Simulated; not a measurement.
**HfH2: further runs on a relaxed guess**

Aim: for this structure of HfH2, see whether it has a gap, which orbitals make up the states near it and how charge is shared.

Computed with an electronic-structure code (DFT PBE, scalar-relativistic, plane waves, PAW, unless a step's input says otherwise).

## Step 1: Starting point

Symmetry: P6_3/mmc, No. 194, hexagonal system. Conventional cell: a = 3.288 Å, b = 3.288 Å, c = 5.639 Å, α = 90.00°, β = 90.00°, γ = 120.00°. Around Hf (site symmetry -6m2) lie 9 H at 1.90 to 2.36 Å. H (site symmetry -3m) is surrounded by 6 Hf at 2.36 Å and 6 H at 2.36 Å. H (site symmetry -6m2) is surrounded by 3 Hf at 1.90 Å.

Coordinates:

```cif
data_structure
_symmetry_space_group_name_H-M 'P 1'
_symmetry_Int_Tables_number 1
_cell_length_a 3.2884
_cell_length_b 3.2884
_cell_length_c 5.6392
_cell_angle_alpha 90.000
_cell_angle_beta 90.000
_cell_angle_gamma 120.000
_cell_volume 52.81
loop_
_atom_site_label
_atom_site_type_symbol
_atom_site_fract_x
_atom_site_fract_y
_atom_site_fract_z
_atom_site_occupancy
Hf1 Hf 0.33333 0.66667 0.25000 1
Hf2 Hf 0.66667 0.33333 0.75000 1
H1 H 0.00000 0.00000 0.00000 1
H2 H 0.00000 0.00000 0.50000 1
H3 H 0.66667 0.33333 0.25000 1
H4 H 0.33333 0.66667 0.75000 1
```

The cell was relaxed beforehand at this level, from a database cell with other species swapped in; it needn't be the stable form of this composition. At a tolerance of 0.05 Å it has space group P6_3/mmc (No. 194); it has 8.80 Å³/atom, an uncorrected energy of -0.15 eV/atom over the elements.

## Step 2: Electronic structure at the relaxed geometry

File input.yaml:

```yaml
crystal:
  lattice:
    - [3.2883548467, 0.0, 0.0]
    - [-1.6441774234, 2.8477988339, 0.0]
    - [0.0, 0.0, 5.6392180142]
  atoms:
    - { symbol: Hf, position: [0.3333333333, 0.6666666667, 0.25] }
    - { symbol: Hf, position: [0.6666666667, 0.3333333333, 0.75] }
    - { symbol: H, position: [0.0, 0.0, 0.0] }
    - { symbol: H, position: [0.0, 0.0, 0.5] }
    - { symbol: H, position: [0.6666666667, 0.3333333333, 0.25] }
    - { symbol: H, position: [0.3333333333, 0.6666666667, 0.75] }
basis:
  ecutwfc: 420
kpoints:
  mp_grid: { grid: [15, 15, 8] }
  band_path:
    path:
      - [[0.0, 0.0, 0.0], [0.5, 0.0, 0.0], [0.33333333, 0.33333333, 0.0], [0.0, 0.0, 0.0], [0.0, 0.0, 0.5], [0.5, 0.0, 0.5], [0.33333333, 0.33333333, 0.5], [0.0, 0.0, 0.5]]
      - [[0.5, 0.0, 0.5], [0.5, 0.0, 0.0]]
      - [[0.33333333, 0.33333333, 0.5], [0.33333333, 0.33333333, 0.0]]
    npoints: 14
hamiltonian:
  xc: pbe
scf:
  occupations: { method: gaussian, width: 0.1 }
  n_extra_bands: 15
output:
  forces: true
  stress: true
  eigenvalues: true
  populations: true
  dos: { projected: true, de: 0.02, nscf_kmesh: { grid: [18, 18, 10] } }
  bader: true
  write_density: true
  write_potential: true
  elf: true
  volumetric_format: npy
```

Started as:

```console
dft run input.yaml --threads 1 --pin off --max-ram 2048MiB --backend cpu --events-out ev --progress --plain --runs-dir out
```

Log:

```text
Warning: RAYON_NUM_THREADS=1 ignored (pool sized by the plan → 1); use --threads N
scf.n_extra_bands = 15 over 28 filled bands (N_el = 56.0): the run solves 43 bands
Engine: dft, aarch64-unknown-linux-gnu
Pseudopotentials: kind: paw
Pseudopotential: Hf, paw, valence charge 26, recommended cutoff 420 eV (normal), Hf.paw
Pseudopotential: H, paw, valence charge 1, recommended cutoff 420 eV (normal), H.paw
Functional definition: PBE
  parameter kappa = 0.804
  parameter beta = 0.06672455060314922
  exchange = pbe_x(kappa = kappa, mu = beta*pi^2/3)
  correlation = pbe_c(beta = beta)
Crystal: 6 atoms, lattice volume = 52.809 Å³
Basis set: ecut = 420 eV, 1051 PW (Γ), exchange–correlation on 48×48×80 points (8 copies of the dense FFT grid, shifted against one another)
Bands: 43, of which v1, the nominal top of the filled ones, is band 28 counted from 1 (27 counted from 0)
Symmetry: 24 space group operations
Space group: P63/mmc (ITA 194), of the structure as read, at distance tolerance 3.8e-5 Å
k-points: 135 of 1800
Non-local potential: Hf, projectors of the file, l = 0: 3, l = 1: 2, l = 2: 2, l = 3: 3
Non-local potential: H, projectors of the file, l = 0: 2, l = 1: 1
PAW form: soft (Blöchl's): semilocal exchange-correlation on the pseudo side does not see the compensation charge
PAW one-centre angular grid: Hf, 590 points (default); XC on 64 Gauss nodes
PAW one-centre angular grid: H, 110 points (default); XC on 64 Gauss nodes
Initial density: superposition of atomic densities (neutral atoms: chi_scale 0, normalization atom), corrected by the library's trained network
Initial wavefunctions: pseudopotential atomic-orbital guess
Functional: x = pbe(κ = 0.804, μ = 0.2195149727645171), c = pbe(β = 0.06672455060314922)
SCF iter   1: F=—  HF=-31507.147624 eV  |F-HF|=—  |Δ(HF+E_count)|=         —  Δρ=7.00e-3  dr2=2.30e-2  ethr=1.77e-3  ⟨swp⟩=5.1  Hψ=20600  notcnv=0  defer=173
preconditioner: auto → Kerker (q_TF=auto, 2.755 Å⁻¹)  [metal: Δε(μ)=0.014 eV  Ē_g=21.647 eV  σ=0.100 eV  W_gap=0.08  n_scr=22 (ndim 8)  ℏωp=36.8 eV  f_vac=0.000  D(μ)=1.50/eV (n_scr^D=10)]
SCF iter   2: F=—  HF=-31507.145160 eV  |F-HF|=—  |Δ(HF+E_count)|=   2.46e-3  Δρ=4.37e-3  dr2=9.41e-3  ethr=4.10e-5  ⟨swp⟩=1.4  Hψ=6954  notcnv=0  defer=277
SCF iter   3: F=—  HF=-31507.143637 eV  |F-HF|=—  |Δ(HF+E_count)|=   1.52e-3  Δρ=7.32e-4  dr2=1.55e-4  ethr=1.68e-5  ⟨swp⟩=2.0  Hψ=5567  notcnv=0  defer=277
SCF iter   4: F=—  HF=-31507.143684 eV  |F-HF|=—  |Δ(HF+E_count)|=   4.67e-5  Δρ=1.17e-4  dr2=3.60e-6  ethr=2.76e-7  ⟨swp⟩=2.2  Hψ=8168  notcnv=0  defer=277
SCF iter   5: F=—  HF=-31507.143711 eV  |F-HF|=—  |Δ(HF+E_count)|=   2.72e-5  Δρ=3.77e-5  dr2=4.34e-7  ethr=6.44e-9  ⟨swp⟩=3.1  Hψ=10040  notcnv=0  defer=277
SCF iter   6: F=—  HF=-31507.143709 eV  |F-HF|=—  |Δ(HF+E_count)|=   2.10e-6  Δρ=2.20e-5  dr2=1.03e-7  ethr=1.79e-10  ⟨swp⟩=14.3  Hψ=53917  notcnv=0
SCF iter   7: F=-31507.143709 eV  HF=-31507.143709 eV  |F-HF|=7.34e-9  |Δ(HF+E_count)|=   2.34e-7  Δρ=5.29e-6  dr2=7.54e-9  ethr=1.79e-10  ⟨swp⟩=9.2  Hψ=35554  notcnv=0
SCF 1 converged in 7 iterations: F = -31507.143709 eV  dr2 = 7.54e-9
  Residual-converged pass: ⟨swp⟩=1.0  Hψ=6349  notcnv=0  max |occ|·‖R‖ = 7.1e-9 eV (tolerance 1.0e-8 eV)  dr2=7.54e-9  dr2_onsite=1.19e-8  max |Δocc| = 1.9e-10
NSCF: frozen V_eff on 129 k-points
NSCF: frozen V_eff on 222 k-points
SCF converged after 7 iterations
Free energy (F): -31507.143709 eV
Harris-Foulkes:  -31507.143709 eV  (|F-HF|=7.34e-9)
Internal energy: -31507.136150 eV  (E = F + TS)
E sigma→0 (E₀):  -31507.139930 eV
Entropy (-TS):   -0.007558 eV (-1.260 meV/atom)
Fermi energy:    18.137761 eV
--- Per-component energies (eV) ---
  E_band       = 0.313154
  E_kinetic    = 904.217150
  E_local      = -10671.792903  (includes V_loc(G=0)·N_el)
  E_nonlocal   = -2483.905330
  E_hartree    = 4992.326527
  E_xc         = -637.080402
  E_vxc        = -580.835756  (∫ρ·V_xc dr)
  E_paw        = -13855.355572  (= ΣΔE_a)
  E_vpaw       = 2847.988415  (= ΣTr[D̂ρ^β])
  E_aug_tail   = -0.004848  (compensation charges beyond the density's cutoff)
  E_ewald      = -9755.540773
  E_smearing   = -0.007558  (= −TS)
  E_closure    = -0.000000  (closes the sum)
  Σ components = -31507.143709   (vs F -31507.143709, Δ=0.00e0)
--- Forces (eV/Å), atoms counted from 1 ---
  atom   1  Hf     0.00000000     0.00000000     0.00000000
  atom   2  Hf    -0.00000000    -0.00000000     0.00000000
  atom   3  H      0.00000000     0.00000000     0.00000000
  atom   4  H      0.00000000    -0.00000000     0.00000000
  atom   5  H      0.00000000     0.00000000     0.00000000
  atom   6  H     -0.00000000    -0.00000000     0.00000000
  max |Σ_I F_I| component: 1.85e-17 eV/Å
--- Stress (GPa, compression-positive) ---
       -0.035604       0.000000       0.000000
        0.000000      -0.035604       0.000000
        0.000000       0.000000       0.007544
  P = ⅓ Tr σ = -0.0212 GPa (-0.212 kbar)
--- Band table (eV; the first three rows and the last of 135) ---
  k-point 0: bands = ["-44.0814", "-44.0573", "-12.9833", "-12.6095", "-12.6095", "-12.5596", "-12.5596", "-12.5360", "5.8619", "5.8738", "5.9622", "5.9622", "5.9676", "5.9703", "5.9703", "5.9889", "5.9889", "5.9925", "6.0036", "6.0049", "6.0083", "6.0083", "7.0887", "9.9720", "12.7929", "15.8828", "18.2161", "18.2161", "18.8551", "18.8551", "19.7919", "20.5289", "20.5289", "22.1823", "22.1823", "23.9884", "24.8815", "26.3528", "27.2971", "32.2867", "32.4525", "32.4525", "32.9585"]
  k-point 1: bands = ["-44.0805", "-44.0582", "-12.9670", "-12.6076", "-12.6076", "-12.5615", "-12.5615", "-12.5538", "5.8628", "5.8734", "5.9615", "5.9615", "5.9688", "5.9693", "5.9693", "5.9907", "5.9907", "5.9918", "6.0037", "6.0048", "6.0084", "6.0084", "7.1742", "9.8107", "12.9246", "15.7415", "18.2053", "18.2053", "18.7938", "18.7938", "19.8765", "20.6433", "20.6433", "22.2007", "22.2007", "24.0014", "24.2805", "27.2788", "27.5213", "31.5843", "31.5843", "31.7658", "33.9706"]
  k-point 2: bands = ["-44.0778", "-44.0608", "-12.9203", "-12.6042", "-12.6023", "-12.6023", "-12.5670", "-12.5670", "5.8648", "5.8722", "5.9603", "5.9603", "5.9666", "5.9666", "5.9722", "5.9897", "5.9949", "5.9949", "6.0038", "6.0047", "6.0082", "6.0082", "7.4239", "9.3995", "13.2658", "15.3613", "18.1950", "18.1950", "18.6416", "18.6416", "20.1346", "20.9496", "20.9496", "22.1989", "22.1989", "22.9679", "24.7943", "27.9641", "28.7549", "30.8547", "30.9064", "30.9064", "32.8629"]
  k-point 134: bands = ["-44.0379", "-44.0379", "-13.0215", "-13.0215", "-12.9112", "-12.9112", "-12.6364", "-12.6364", "5.9472", "5.9472", "5.9657", "5.9657", "5.9681", "5.9681", "5.9730", "5.9730", "5.9796", "5.9796", "5.9802", "5.9802", "6.0040", "6.0040", "12.1891", "12.1891", "12.2704", "12.2704", "15.7593", "15.7593", "19.2848", "19.2848", "21.8584", "21.8584", "24.1851", "24.1851", "24.2575", "24.2575", "24.8804", "24.8804", "27.6092", "27.6092", "28.1543", "28.1543", "34.2863"]
--- Löwdin populations: 6 sites ---
  site symbol       q [e]
     0     Hf     25.7223
     1     Hf     25.7223
     2      H      1.0900
     3      H      1.0900
     4      H      1.1084
     5      H      1.1084
  spilling = 0.002829 (of n_electrons = 56.000000)
--- Bader charges: 6 sites ---
  site symbol  charge [e]  shift [e]
     0     Hf      1.4288     0.0003
     1     Hf      1.4288     0.0003
     2      H     -0.6639     0.0000
     3      H     -0.6639     0.0000
     4      H     -0.7649     0.0003
     5      H     -0.7649     0.0003
  estimated error of the sums over rays = 3.6e-4 e
```

Wall time 71 s (1 thread of Arm Neoverse V2, shared host); peak memory 0.61 GiB.

Per atom:

| atom | Löwdin electrons | Bader charge (e) | Bader volume (Å³) |
| --- | --- | --- | --- |
| Hf1 | 25.72 | +1.43 | 14.5 |
| Hf2 | 25.72 | +1.43 | 14.5 |
| H3 | 1.09 | -0.66 | 6.4 |
| H4 | 1.09 | -0.66 | 6.4 |
| H5 | 1.11 | -0.76 | 5.6 |
| H6 | 1.11 | -0.76 | 5.6 |

The Löwdin counts miss 0.16 of the 56 electrons, which the atomic orbitals do not span, so they are no charges.

bands.tsv at the labelled points (eV, zero at the Fermi level; the bands nearest the Fermi level):

```
point  band 25  band 26  band 27  band 28  band 29  band 30  band 31  band 32
    Γ    -5.34    -2.25     0.08     0.08     0.72     0.72     1.65     2.39
    M    -6.02    -5.95    -0.74     0.05     0.49     1.59     3.98     4.36
    K    -5.99    -5.83    -0.81    -0.81     0.33     1.87     1.87     3.55
    Γ    -5.34    -2.25     0.08     0.08     0.72     0.72     1.65     2.39
    A    -3.86    -3.86     0.18     0.18     0.18     0.18     3.06     3.06
    L    -5.89    -5.89    -1.20    -1.20     1.88     1.88     3.15     3.15
    H    -5.87    -5.87    -2.38    -2.38     1.15     1.15     3.72     3.72
    A    -3.86    -3.86     0.18     0.18     0.18     0.18     3.06     3.06
    L    -5.89    -5.89    -1.20    -1.20     1.88     1.88     3.15     3.15
    M    -6.02    -5.95    -0.74     0.05     0.49     1.59     3.98     4.36
    H    -5.87    -5.87    -2.38    -2.38     1.15     1.15     3.72     3.72
    K    -5.99    -5.83    -0.81    -0.81     0.33     1.87     1.87     3.55
```

States per cell in windows of 1 eV, from dos.tsv and pdos.tsv (zero at the Fermi level):

| from | to | total | Hf 6s | Hf 5d | H 1s |
| --- | --- | --- | --- | --- | --- |
| -8 | -7 | 1.16 | 0.19 | 0.34 | 0.57 |
| -7 | -6 | 1.75 | 0.09 | 0.75 | 0.84 |
| -6 | -5 | 3.05 | 0.01 | 1.33 | 1.61 |
| -5 | -4 | 0.58 | 0.00 | 0.28 | 0.29 |
| -4 | -3 | 0.21 | 0.00 | 0.10 | 0.11 |
| -3 | -2 | 0.11 | 0.01 | 0.07 | 0.03 |
| -2 | -1 | 1.06 | 0.06 | 0.90 | 0.06 |
| -1 | 0 | 2.89 | 0.10 | 2.59 | 0.08 |
| 0 | 1 | 1.99 | 0.08 | 1.78 | 0.06 |
| 1 | 2 | 2.13 | 0.13 | 1.80 | 0.12 |
| 2 | 3 | 1.95 | 0.16 | 1.60 | 0.10 |
| 3 | 4 | 2.30 | 0.16 | 1.80 | 0.19 |
| 4 | 5 | 3.81 | 0.41 | 2.68 | 0.48 |
| 5 | 6 | 2.86 | 0.46 | 1.54 | 0.62 |

A further 45 or so states lie below the table's range.

Density in a lattice plane of the grid's cell (edges 3.29 and 5.64 Å, at 0.333 of the third edge), which holds Hf and H.

Ten even steps from '0' (0.16 e/Å³) to '9' (32.03 e/Å³):
```
00000000000000
00000000000000
00000000122100
00000002476310
00000003699520
00000002476310
00000000122100
00000000000000
00000000000000
00000000000000
00000000000000
00000000000000
00000000000000
00000000000000
00000000000000
00000000000000
00000000000000
00000000000000
00000000000000
00000000000000
```
Columns run along the first of these edges and rows up along the second, over one cell in 14 and 20 even steps from the bottom left corner. Atoms in the plane (fractional): Hf at (0.67, 0.75), H at (0.67, 0.25).

ELF in the same plane.

Values, 12 rows by 6 columns:
```
0.17 0.32 0.17 0.20 0.42 0.20
0.12 0.28 0.14 0.65 0.83 0.66
0.17 0.31 0.20 0.80 0.78 0.80
0.12 0.28 0.14 0.65 0.83 0.66
0.16 0.32 0.16 0.19 0.42 0.19
0.30 0.36 0.29 0.24 0.24 0.24
0.16 0.14 0.16 0.35 0.52 0.36
0.12 0.20 0.14 0.54 0.91 0.56
0.17 0.36 0.20 0.70 0.99 0.73
0.12 0.20 0.14 0.54 0.92 0.56
0.17 0.15 0.17 0.36 0.52 0.36
0.31 0.37 0.30 0.25 0.24 0.25
```
Columns run along the first of these edges and rows up along the second, over one cell in 6 and 12 even steps from the bottom left corner. Atoms in the plane (fractional): Hf at (0.67, 0.75), H at (0.67, 0.25).

Both are smooth fields of the valence electrons: close to the nuclei they are not physical.

Outside the cores ELF peaks at 1.00 at H; 0.49 on the H–H line, 1.4 Å from H.

## Step 3: Changed: mp_grid.grid [22, 22, 12]

File input.yaml:

```yaml
crystal:
  lattice:
    - [3.2883548467, 0.0, 0.0]
    - [-1.6441774234, 2.8477988339, 0.0]
    - [0.0, 0.0, 5.6392180142]
  atoms:
    - { symbol: Hf, position: [0.3333333333, 0.6666666667, 0.25] }
    - { symbol: Hf, position: [0.6666666667, 0.3333333333, 0.75] }
    - { symbol: H, position: [0.0, 0.0, 0.0] }
    - { symbol: H, position: [0.0, 0.0, 0.5] }
    - { symbol: H, position: [0.6666666667, 0.3333333333, 0.25] }
    - { symbol: H, position: [0.3333333333, 0.6666666667, 0.75] }
basis:
  ecutwfc: 420
kpoints:
  mp_grid: { grid: [22, 22, 12] }
hamiltonian:
  xc: pbe
scf:
  occupations: { method: gaussian, width: 0.1 }
output:
  forces: true
  eigenvalues: true
  stress: true
```

Started as:

```console
dft run input.yaml --threads 1 --pin off --max-ram 2048MiB --backend cpu --events-out ev --progress --plain --runs-dir out
```

Log:

```text
Warning: RAYON_NUM_THREADS=1 ignored (pool sized by the plan → 1); use --threads N
[... 9 set-up lines as earlier in the session ...]
Crystal: 6 atoms, lattice volume = 52.809 Å³
Basis set: ecut = 420 eV, 1051 PW (Γ), exchange–correlation on 48×48×80 points (8 copies of the dense FFT grid, shifted against one another)
Bands: 34, of which v1, the nominal top of the filled ones, is band 28 counted from 1 (27 counted from 0)
[... 2 set-up lines as earlier in the session ...]
k-points: 364 of 5808
[... 8 set-up lines as earlier in the session ...]
SCF iter   1: F=—  HF=-31507.147940 eV  |F-HF|=—  |Δ(HF+E_count)|=         —  Δρ=7.01e-3  dr2=2.32e-2  ethr=1.77e-3  ⟨swp⟩=4.7  Hψ=39900  notcnv=0
preconditioner: auto → Kerker (q_TF=auto, 2.755 Å⁻¹)  [metal: Δε(μ)=0.014 eV  Ē_g=17.578 eV  σ=0.100 eV  W_gap=0.08  n_scr=22 (ndim 8)  ℏωp=36.8 eV  f_vac=0.000  D(μ)=1.47/eV (n_scr^D=10)]
SCF iter   2: F=—  HF=-31507.145398 eV  |F-HF|=—  |Δ(HF+E_count)|=   2.54e-3  Δρ=4.38e-3  dr2=9.51e-3  ethr=4.15e-5  ⟨swp⟩=1.7  Hψ=15716  notcnv=0
SCF iter   3: F=—  HF=-31507.143802 eV  |F-HF|=—  |Δ(HF+E_count)|=   1.60e-3  Δρ=7.36e-4  dr2=1.58e-4  ethr=1.70e-5  ⟨swp⟩=2.0  Hψ=13940  notcnv=0
SCF iter   4: F=—  HF=-31507.143854 eV  |F-HF|=—  |Δ(HF+E_count)|=   5.21e-5  Δρ=1.47e-4  dr2=6.20e-6  ethr=2.82e-7  ⟨swp⟩=2.1  Hψ=21202  notcnv=0
SCF iter   5: F=—  HF=-31507.143874 eV  |F-HF|=—  |Δ(HF+E_count)|=   1.96e-5  Δρ=5.15e-5  dr2=8.17e-7  ethr=1.11e-8  ⟨swp⟩=3.1  Hψ=25017  notcnv=0
SCF iter   6: F=—  HF=-31507.143871 eV  |F-HF|=—  |Δ(HF+E_count)|=   2.48e-6  Δρ=2.67e-5  dr2=1.50e-7  ethr=1.46e-9  ⟨swp⟩=2.1  Hψ=22350  notcnv=0
SCF iter   7: F=-31507.143871 eV  HF=-31507.143871 eV  |F-HF|=7.18e-9  |Δ(HF+E_count)|=   2.12e-7  Δρ=6.04e-6  dr2=9.37e-9  ethr=1.79e-10  ⟨swp⟩=8.7  Hψ=60082  notcnv=0
SCF 1 converged in 7 iterations: F = -31507.143871 eV  dr2 = 9.37e-9
SCF converged after 7 iterations
Free energy (F): -31507.143871 eV
Harris-Foulkes:  -31507.143871 eV  (|F-HF|=7.18e-9)
Internal energy: -31507.136380 eV  (E = F + TS)
E sigma→0 (E₀):  -31507.140125 eV
Entropy (-TS):   -0.007491 eV (-1.249 meV/atom)
Fermi energy:    18.130142 eV
--- Per-component energies (eV) ---
  E_band       = 0.320074
  E_kinetic    = 904.222848
  E_local      = -10671.804646  (includes V_loc(G=0)·N_el)
  E_nonlocal   = -2483.905464
  E_hartree    = 4992.331258
  E_xc         = -637.081050
  E_vxc        = -580.836799  (∫ρ·V_xc dr)
  E_paw        = -13855.353704  (= ΣΔE_a)
  E_vpaw       = 2847.993000  (= ΣTr[D̂ρ^β])
  E_aug_tail   = -0.004849  (compensation charges beyond the density's cutoff)
  E_ewald      = -9755.540773
  E_smearing   = -0.007491  (= −TS)
  E_closure    = -0.000000  (closes the sum)
  Σ components = -31507.143871   (vs F -31507.143871, Δ=0.00e0)
--- Forces (eV/Å), atoms counted from 1 ---
  atom   1  Hf     0.00000000     0.00000000     0.00000000
  atom   2  Hf    -0.00000000    -0.00000000     0.00000000
  atom   3  H     -0.00000000    -0.00000000    -0.00000000
  atom   4  H     -0.00000000     0.00000000     0.00000000
  atom   5  H      0.00000000     0.00000000     0.00000000
  atom   6  H      0.00000000    -0.00000000     0.00000000
  max |Σ_I F_I| component: 2.75e-17 eV/Å
--- Stress (GPa, compression-positive) ---
       -0.072901       0.000000       0.000000
        0.000000      -0.072901       0.000000
        0.000000       0.000000       0.031998
  P = ⅓ Tr σ = -0.0379 GPa (-0.379 kbar)
--- Band table (eV; the first three rows and the last of 364) ---
  k-point 0: bands = ["-44.0811", "-44.0570", "-12.9816", "-12.6101", "-12.6101", "-12.5602", "-12.5602", "-12.5342", "5.8614", "5.8733", "5.9624", "5.9624", "5.9683", "5.9706", "5.9706", "5.9895", "5.9895", "5.9932", "6.0031", "6.0044", "6.0089", "6.0089", "7.0885", "9.9715", "12.7931", "15.8831", "18.2151", "18.2151", "18.8541", "18.8541", "19.7921", "20.5299", "20.5299", "22.1830"]
  k-point 1: bands = ["-44.0807", "-44.0574", "-12.9743", "-12.6092", "-12.6092", "-12.5610", "-12.5610", "-12.5422", "5.8619", "5.8731", "5.9621", "5.9621", "5.9689", "5.9701", "5.9701", "5.9903", "5.9903", "5.9929", "6.0031", "6.0043", "6.0089", "6.0089", "7.1266", "9.8979", "12.8531", "15.8192", "18.2098", "18.2098", "18.8261", "18.8261", "19.8296", "20.5815", "20.5815", "22.1925"]
  k-point 2: bands = ["-44.0795", "-44.0587", "-12.9529", "-12.6068", "-12.6068", "-12.5656", "-12.5635", "-12.5635", "5.8629", "5.8726", "5.9613", "5.9613", "5.9687", "5.9687", "5.9704", "5.9919", "5.9924", "5.9924", "6.0032", "6.0043", "6.0089", "6.0089", "7.2397", "9.6945", "13.0198", "15.6373", "18.1990", "18.1990", "18.7492", "18.7492", "19.9431", "20.7286", "20.7286", "22.2084"]
  k-point 363: bands = ["-44.0377", "-44.0377", "-13.0259", "-13.0259", "-12.9053", "-12.9053", "-12.6352", "-12.6352", "5.9468", "5.9468", "5.9650", "5.9650", "5.9686", "5.9686", "5.9737", "5.9737", "5.9794", "5.9794", "5.9807", "5.9807", "6.0047", "6.0047", "12.1724", "12.1724", "12.2611", "12.2611", "15.7914", "15.7914", "19.2652", "19.2652", "21.8949", "21.8949", "24.0504", "24.0504"]
```

Run time: 28 s. Hardware: 1 thread of Arm Neoverse V2, shared host; peak memory 0.73 GiB.

| run | ending | energy change | pressure (GPa) | gap (eV) | force (eV/Å) | cycles | time |
| --- | --- | --- | --- | --- | --- | --- | --- |
| step 2 | converged | 0 | 0.0 | 0.00 | 0.00 | 7 | 71 s |
| variant | converged | 0.0 meV/atom | 0.0 | 0.00 | 0.00 | 7 | 28 s |

Changing the k-point mesh leaves the energy as it was (0.0 meV/atom).

## Step 4: What came out

| quantity | value |
| --- | --- |
| gap | none (metal) |
| states at the Fermi level | 1.33 per eV per cell |
| Bader charges | Hf +1.43, H -0.76 to -0.66 e |

In words: Bands cross the Fermi level: a metal at this level of theory. Of the projected weight within 0.25 eV of the Fermi level, the largest part is Hf 5d (92 %). Charge transfer between the atoms is strong (Bader charges up to 1.4 e). Spin-orbit coupling is left out, which matters for the bands of Hf.
